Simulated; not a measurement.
A generator proposed this cell of ScOF.

```cif
data_structure
_symmetry_space_group_name_H-M 'P-6m2'
_symmetry_Int_Tables_number 187
_cell_length_a 3.3345
_cell_length_b 3.3345
_cell_length_c 3.3992
_cell_angle_alpha 90.000
_cell_angle_beta 90.000
_cell_angle_gamma 120.000
_cell_volume 32.73
loop_
_atom_site_label
_atom_site_type_symbol
_atom_site_symmetry_multiplicity
_atom_site_Wyckoff_symbol
_atom_site_fract_x
_atom_site_fract_y
_atom_site_fract_z
_atom_site_occupancy
Sc1 Sc 1 a 0.00000 0.00000 0.00000 1
O1 O 1 c 0.33333 0.66667 0.00000 1
F1 F 1 f 0.66667 0.33333 0.50000 1
```

The calculation used DFT PBE, scalar-relativistic, plane waves, PAW. Cutoff 420 eV; k points 6×6×6 on the computed 3-atom cell (Γ-centred); Gaussian smearing, width 0.10 eV; no spin polarisation.

The zero of energy is the elements' standard structures at the same level (F₂, O₂ as molecules); no fitted shifts are applied.

Question: What does a single point on this coarse mesh give?

Answer: The pressure is 15.6 GPa (the mean over three directions, positive in compression), the largest force is 0.00 eV/Å (symmetry fixes the atoms), and the energy is −3.22 eV/atom against the elements. The shortest distance is 1.93 Å.

Question: Is it a good guess?

Answer: A fair one: relaxing gains about 0.07 eV/atom in 11 ionic steps and ends at −3.288 eV/atom on the finer mesh. The symmetry stays P-6m2 (No. 187). The volume per atom grows by 14.1 %, from 10.9 to 12.4 Å³. The shortest distance goes from 1.93 Å (Sc–O) to 1.97 Å (Sc–O). Conventional cell: a = 3.408 Å, c = 3.711 Å. Sc has 3 O at 1.97 Å and 6 F at 2.70 Å; O has 3 Sc at 1.97 Å and 6 F at 2.70 Å; around F lie 6 O at 2.70 Å and 6 Sc at 2.70 Å.

The last run used a 12×12×6 mesh (in the run's order of axes) for its 3-atom cell and Gaussian smearing of 0.02 eV. The relaxation can't lower the symmetry of the start, and the grade says only how near the guess is to its own end. Symmetry constrained the relaxation, so the result can be a saddle point. Another cell of ScOF relaxed alike, in P4/nmm, lies 0.37 eV/atom lower, so this cell isn't the stable form at this level.

Wall time of the runs, where recorded: PBE single point (3 atoms), 1.3 s; PBE cell relaxation (3 runs, 3 to 6 atoms), 12 to 17 s each. They ran on one thread of Arm Neoverse V2. Launch command: `dft run input.yaml --threads 1 --pin off --max-ram 2560MiB --backend cpu --events-out ev --progress --plain --runs-dir out`. The times give a sense of scale, and aren't a controlled comparison. The hosts were shared, and the program was a development build.
